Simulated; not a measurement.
Theory: DFT PBE, scalar-relativistic, plane waves, PAW. Settings: cutoff 420 eV, Γ-centred meshes spaced at most about 0.3 Å⁻¹ (2π included), Gaussian smearing. No spin polarisation.

All energies are static (0 K, no zero-point motion).

**Question.** Order these relaxed structures of Be3CdTe4 by energy, lowest first, with the energy over the lowest of them.
A.

```xyz
8
Lattice="4.1264 0.0000 0.0000 0.0000 4.1264 0.0000 0.0000 0.0000 12.0707" Properties=species:S:1:pos:R:3 pbc="T T T"
Be    0.0000    0.0000    6.0353
Be    2.0632    2.0632    8.8093
Be    2.0632    2.0632    3.2614
Cd    0.0000    0.0000    0.0000
Te    0.0000    2.0632    7.4185
Te    2.0632    0.0000    4.6521
Te    2.0632    0.0000   10.1614
Te    0.0000    2.0632    1.9093
```

B.

```xyz
8
Lattice="6.8713 0.0000 0.0000 0.0000 4.1214 0.0000 -0.0059 0.0000 7.2754" Properties=species:S:1:pos:R:3 pbc="T T T"
Be    3.4249    2.0607    1.2259
Be    0.0161    2.0607    6.1258
Be   -0.0003    0.0000    2.3615
Cd    3.5189    0.0000    4.8068
Te    6.2961    0.0000    4.8270
Te    5.9482    2.0607    1.2142
Te    2.4418    2.0607    6.3119
Te    2.4932    0.0000    2.2284
```

C.

```xyz
16
Lattice="8.3216 0.0000 0.0000 0.0000 7.1795 0.0000 0.0000 0.0000 6.8458" Properties=species:S:1:pos:R:3 pbc="T T T"
Be    6.2502    4.7572    3.4180
Be    2.0714    4.7572    3.4180
Be    4.1608    5.8895    6.8434
Be    0.0000    1.2900    3.4205
Be    2.0894    2.4223    6.8409
Be    6.2322    2.4223    6.8409
Cd    0.0000    6.0103    0.0353
Cd    4.1608    1.1692    3.4582
Te    0.0000    6.0551    2.8470
Te    4.1608    5.7034    2.4678
Te    6.0513    4.6773    5.8884
Te    2.2702    4.6773    5.8884
Te    1.8906    2.5022    2.4655
Te    6.4310    2.5022    2.4655
Te    4.1608    1.1243    6.2699
Te    0.0000    1.4761    5.8907
```

**Answer.** C (0 meV/atom), A (10 meV/atom), B (31 meV/atom). Forms: C Pmn2_1; A P-4m2; B Pm. Counting Te atoms around Be and Cd (those within 1.25 times the shortest such distance or 1.15 times the sum of covalent radii): C has Be 4, Cd 4; A has Be 4, Cd 4; B has Be 4, Cd 4. All come from invented guesses.

Spin–orbit coupling, which can matter for Te, is left out. Cells relaxed within their symmetry can be saddle points. Some types were kept out of the candidates beforehand, so the set may lack a known form.
